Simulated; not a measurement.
Computed with an electronic-structure code, DFT PBE, scalar-relativistic, plane waves, PAW. Cutoff 420 eV, Γ-centred meshes of about 0.25 Å⁻¹ or finer for metals and 0.3 Å⁻¹ for insulators (2π included), Gaussian smearing. No spin polarisation.

Structures of Sn₅As, relaxed with PBE:

A.

Space group I-4m2 (No. 119). a = 5.880 Å, b = 5.880 Å, c = 9.406 Å, α = 90.00°, β = 90.00°, γ = 90.00°
```csv
atom,site,symmetry,x,y,z
Sn,4e,2mm.,0.5000,0.5000,0.1787
Sn,2c,-4m2,0.0000,0.5000,0.2500
Sn,4f,2mm.,0.5000,0.0000,0.4237
As,2a,-4m2,0.0000,0.0000,0.0000
```

B.

Space group P3m1 (No. 156). a = 4.732 Å, b = 4.732 Å, c = 10.940 Å, α = 90.00°, β = 90.00°, γ = 120.00°
| atom | site | symmetry | x | y | z |
| --- | --- | --- | --- | --- | --- |
| Sn | 1c | 3m. | 0.6667 | 0.3333 | 0.6707 |
| Sn | 1c | 3m. | 0.6667 | 0.3333 | 0.9363 |
| Sn | 1a | 3m. | 0.0000 | 0.0000 | 0.2404 |
| Sn | 1b | 3m. | 0.3333 | 0.6667 | 0.3224 |
| Sn | 1b | 3m. | 0.3333 | 0.6667 | 0.5864 |
| As | 1a | 3m. | 0.0000 | 0.0000 | 0.9938 |

C.

Space group P-3m1 (No. 164). a = 4.152 Å, b = 4.152 Å, c = 11.244 Å, α = 90.00°, β = 90.00°, γ = 120.00°
```
atom  site  symmetry       x       y       z
  Sn    2d       3m. 0.3333  0.6667  0.1468
  Sn    2d       3m. 0.6667  0.3333  0.3311
  Sn    1b      -3m. 0.0000  0.0000  0.5000
  As    1a      -3m. 0.0000  0.0000  0.0000
```

With PBE the energies per atom relative to A are: B −23 meV, C −9 meV.

Question: What do the differences become with r2SCAN (500 eV) at these PBE geometries?

Answer: The order stays B < C < A.

```
cell  group  coarse PBE screen (meV/atom, to 10)  PBE, fine mesh (meV/atom)  r2SCAN at the PBE cell (meV/atom)  r2SCAN pressure (GPa)  gap PBE (eV)  gap r2SCAN (eV)
   A  I-4m2                                    0                          0                                  0                   -1.5          0.00             0.00
   B   P3m1                                  -20                        -23                                -83                   -1.5          0.00             0.00
   C  P-3m1                                  -30                         -9                                -20                   -1.6          0.00             0.00
```

Energies count from A, gaps are read on the mesh, and pressure is positive in compression.

For metals, differences of a few meV/atom aren't resolved. With atoms moved at random, B came back. A and C had no clear such test and can be saddle points.

Wall times, where recorded: r2SCAN single point (3 runs, 6 atoms), 36 to 97 s each on one thread; PBE cell relaxation (3 runs, 6 atoms), 90 s to 3.3 min each on one thread; PBE phonon run, 11 min on 3 threads. They ran on Intel Xeon at 2.7 GHz. Launch command of the longest: `dft run input.yaml --threads 3 --pin off --max-ram 7680MiB --backend cpu --events-out ev --progress --plain --runs-dir out`. Each time covers all that its run computed. The hosts were shared with other jobs. The program was a development build.
